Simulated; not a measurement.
input.yaml

```yaml
crystal:
  lattice:
    - [3.5048186286, 0.0, 0.0]
    - [-1.7524093143, 3.035261968, 0.0]
    - [0.0, 0.0, 5.4696750779]
  atoms:
    - { symbol: Lu, position: [0.3333333333, 0.6666666667, 0.25] }
    - { symbol: Lu, position: [0.6666666667, 0.3333333333, 0.75] }
hamiltonian:
  xc: r2scan
  pseudopotentials:
    kind: paw
    paw:
      Lu: "pseudopotentials/Lu.paw"
basis:
  ecutwfc: 500
  fft_grid_basis: typed
kpoints:
  mp_grid: { grid: [10, 10, 6], shift: [0, 0, 0] }
magnetization:
  spin_polarized: false
scf:
  occupations: { method: methfessel_paxton, width: 1.0 }
  lower_state_search: "off"
output:
  stress: true
  write_density: true
  write_potential: true
  elf: true
  volumetric_format: npy
```

and its output:

```
band count auto-derived: 33, from the close of a first SCF at 30 (N_el = 50.0; filled up to band 25; 30 by the electrons, moments and atoms)
Engine: dft, aarch64-unknown-linux-gnu
Pseudopotentials: kind: paw
Pseudopotential: Lu, paw, valence charge 25, recommended cutoff 500 eV (meta_gga) 
Functional definition: r2SCAN
  parameter k0 = 0.174
  parameter k1 = 0.065
  parameter a1 = 4.9479
  exchange = r2scan_x(k0 = k0, k1 = k1, a1 = a1)
  correlation = r2scan_c
Crystal: 2 atoms, lattice volume = 58.187 Å³
Basis set: ecut = 500 eV, 1459 PW (Γ), exchange–correlation on 108×108×160 points (64 copies of the dense FFT grid, shifted against one another)
Bands: 30, of which v1, the nominal top of the filled ones, is band 25 counted from 1 (24 counted from 0)
Symmetry: 24 space group operations
Space group: P63/mmc (ITA 194), of the structure as read, at distance tolerance 3.9e-5 Å
k-points: 56 of 600
Non-local potential: Lu, projectors of the file, l = 0: 3, l = 1: 2, l = 2: 2, l = 3: 3
PAW form: soft (Blöchl's): semilocal exchange-correlation on the pseudo side does not see the compensation charge
PAW frozen core: Lu, regenerated for the run's functional (the file was generated under x = pbe(κ = 0.804, μ = 0.2195149727645171), c = pbe(β = 0.06672455060314922))
PAW one-centre angular grid: Lu, 974 points (default); XC on 160 Gauss nodes
Initial density: superposition of atomic densities (neutral atoms: chi_scale 0, normalization atom), corrected by the library's trained network
Initial wavefunctions: pseudopotential atomic-orbital guess
Functional: x = r2scan, c = r2scan; τ floored in thin density (d = 2e-4 eV/Å³)
SCF iter   1: F=—  HF=-29487.481269 eV  |F-HF|=—  |Δ(HF+E_count)|=         —  Δρ=9.44e-3  dr2=3.06e-2  dr2_τ=2.08e-2  ethr=1.77e-3  ⟨swp⟩=3.1  Hψ=5556  notcnv=0
SCF iter   2: F=—  HF=-29487.479794 eV  |F-HF|=—  |Δ(HF+E_count)|=   1.47e-3  S|Δr|=    0.00e0  Δρ=6.49e-3  dr2=1.17e-2  dr2_τ=4.48e-3  ethr=6.12e-5  ⟨swp⟩=3.2  Hψ=5165  notcnv=0
SCF iter   3: F=—  HF=-29487.468616 eV  |F-HF|=—  |Δ(HF+E_count)|=   1.12e-2  S|Δr|=    0.00e0  Δρ=3.67e-3  dr2=3.71e-3  dr2_τ=3.13e-4  ethr=2.33e-5  ⟨swp⟩=2.0  Hψ=3374  notcnv=0
SCF iter   4: F=—  HF=-29487.470981 eV  |F-HF|=—  |Δ(HF+E_count)|=   2.36e-3  S|Δr|=    0.00e0  Δρ=7.98e-4  dr2=2.94e-4  dr2_τ=1.11e-5  ethr=7.43e-6  ⟨swp⟩=2.0  Hψ=3110  notcnv=0
SCF iter   5: F=—  HF=-29487.470932 eV  |F-HF|=—  |Δ(HF+E_count)|=   4.90e-5  S|Δr|=    0.00e0  Δρ=2.45e-4  dr2=4.15e-5  dr2_τ=9.79e-7  ethr=5.87e-7  ⟨swp⟩=2.0  Hψ=3110  notcnv=0
SCF iter   6: F=—  HF=-29487.470938 eV  |F-HF|=—  |Δ(HF+E_count)|=   6.43e-6  S|Δr|=    0.00e0  Δρ=6.86e-5  dr2=9.78e-7  dr2_τ=3.96e-7  ethr=8.31e-8  ⟨swp⟩=2.0  Hψ=3266  notcnv=0
...
  k-point 2: bands = ["-44.1497", "-44.1303", "-14.3660", "-14.0862", "-14.0144", "-14.0144", "-13.9717", "-13.9717", "8.1857", "8.6438", "8.6571", "8.6749", "8.6749", "8.6871", "8.6871", "8.6885", "8.7115", "8.7356", "8.7356", "8.7551", "8.7551", "8.7709", "8.7730", "10.1293", "14.4422", "15.7252", "15.8960", "15.8960", "16.3147", "16.3147"]
  k-point 55: bands = ["-44.1209", "-44.1209", "-14.3754", "-14.3754", "-14.2124", "-14.2124", "-14.0263", "-14.0263", "8.6871", "8.6871", "8.6931", "8.6931", "8.6957", "8.6957", "8.7037", "8.7037", "8.7157", "8.7157", "8.7196", "8.7196", "8.7492", "8.7492", "12.6789", "12.6789", "13.5716", "13.5716", "14.0312", "14.0312", "17.2865", "17.2865"]
Bands: 33, of which v1, the nominal top of the filled ones, is band 25 counted from 1 (24 counted from 0)
Initial density: handed on by an earlier stage of this run
iter 1 solved again at ethr=1.01e-8 eV; its pass at ethr=3.10e-3 eV (dr2=5.07e-6 eV) is discarded
SCF iter   1: F=—  HF=-29487.470934 eV  |F-HF|=—  |Δ(HF+E_count)|=         —  Δρ=2.29e-6  dr2=2.95e-9  dr2_τ=4.39e-10  ethr=1.01e-8  ⟨swp⟩=4.4  Hψ=14267  notcnv=0
SCF iter   2: F=-29487.470935 eV  HF=-29487.470935 eV  |F-HF|=2.04e-9  |Δ(HF+E_count)|=   7.21e-7  S|Δr|=    0.00e0  Δρ=2.54e-6  dr2=2.76e-9  dr2_τ=5.50e-11  ethr=5.89e-12  ⟨swp⟩=9.7  Hψ=14579  notcnv=0
SCF 2 converged in 2 iterations: F = -29487.470935 eV  dr2 = 2.76e-9
SCF converged after 10 iterations (8 of them on 30 bands)
Stability not checked: this state was not tested for a lower state beside it, because cold or Methfessel-Paxton smearing, or corrected tetrahedra, fill the levels in a way that the test cannot read (fill_not_monotonic; see scf.lower_state_search)
Free energy (F): -29487.470935 eV
Harris-Foulkes:  -29487.470935 eV  (|F-HF|=2.04e-9)
Internal energy: -29487.362756 eV  (E = F + TS)
E sigma→0 (E₀):  -29487.443890 eV
Entropy (-TS):   -0.108179 eV (-54.090 meV/atom)
Fermi energy:    13.675420 eV
--- Per-component energies (eV) ---
  E_band       = -31.140435
  E_kinetic    = 836.646090
  E_local      = -13461.835861  (includes V_loc(G=0)·N_el)
  E_nonlocal   = 1140.624285
  E_hartree    = 5639.668091
  E_xc         = -427.383798
  E_vxc        = -582.070217  (∫ρ·V_xc dr)
  E_paw        = -14767.625004  (= ΣΔE_a)
  E_vpaw       = 724.336372  (= ΣTr[D̂ρ^β])
  E_aug_tail   = 0.000026  (compensation charges beyond the density's cutoff)
  E_vtau       = 31.817591  (kinetic-family band-sum trace: ∫τ·v_τ [+ j·A + Jᵃ·Aᵃ] dr)
  E_ewald      = -8448.811631
  E_core_change = 1.355046  (= ΣΔE_core)
  E_smearing   = -0.108179  (= −TS)
  E_closure    = 0.000000  (closes the sum)
  Σ components = -29487.470935   (vs F -29487.470935, Δ=0.00e0)
--- Stress (GPa, compression-positive) ---
        0.021668       0.000000       0.000000
       -0.000000       0.021668       0.000000
        0.000000       0.000000       0.546839
  P = ⅓ Tr σ = 0.1967 GPa (1.967 kbar)
--- Band table (eV; the first three rows and the last of 56) ---
  k-point 0: bands = ["-44.1593", "-44.1206", "-14.5002", "-14.0357", "-14.0357", "-13.9502", "-13.9502", "-13.9400", "7.3590", "8.6485", "8.6663", "8.6747", "8.6942", "8.6942", "8.6987", "8.6987", "8.7127", "8.7127", "8.7162", "8.7428", "8.7428", "8.7699", "8.7742", "11.2505", "14.1824", "16.0973", "16.0973", "16.5748", "16.8966", "16.8966", "17.4412", "17.4412", "19.7784"]
  k-point 1: bands = ["-44.1567", "-44.1232", "-14.4646", "-14.0300", "-14.0300", "-13.9796", "-13.9560", "-13.9560", "7.5734", "8.6450", "8.6690", "8.6742", "8.6818", "8.6818", "8.7025", "8.7025", "8.7157", "8.7160", "8.7160", "8.7497", "8.7497", "8.7701", "8.7739", "10.9502", "14.1962", "15.9856", "15.9856", "16.3348", "16.6998", "16.6998", "17.7973", "17.7973", "19.8907"]
  k-point 2: bands = ["-44.1497", "-44.1303", "-14.3660", "-14.0862", "-14.0144", "-14.0144", "-13.9717", "-13.9717", "8.1857", "8.6439", "8.6572", "8.6750", "8.6750", "8.6871", "8.6871", "8.6886", "8.7116", "8.7357", "8.7357", "8.7551", "8.7551", "8.7709", "8.7731", "10.1293", "14.4423", "15.7252", "15.8960", "15.8960", "16.3147", "16.3147", "18.5670", "18.5670", "19.8821"]
  k-point 55: bands = ["-44.1209", "-44.1209", "-14.3754", "-14.3754", "-14.2124", "-14.2124", "-14.0263", "-14.0263", "8.6872", "8.6872", "8.6932", "8.6932", "8.6958", "8.6958", "8.7038", "8.7038", "8.7157", "8.7157", "8.7196", "8.7196", "8.7493", "8.7493", "12.6789", "12.6789", "13.5716", "13.5716", "14.0312", "14.0312", "17.2865", "17.2865", "19.4950", "19.4950", "21.6004"]
```

Command:

```sh
dft run input.yaml --threads 2 --pin off --max-ram 5120MiB --backend cpu --events-out ev --progress --plain --runs-dir out
```

On 2 threads of Arm Neoverse V2 (shared host) this took about 11 s of wall time and 22 s of CPU time, with 0.52 GiB at the peak.
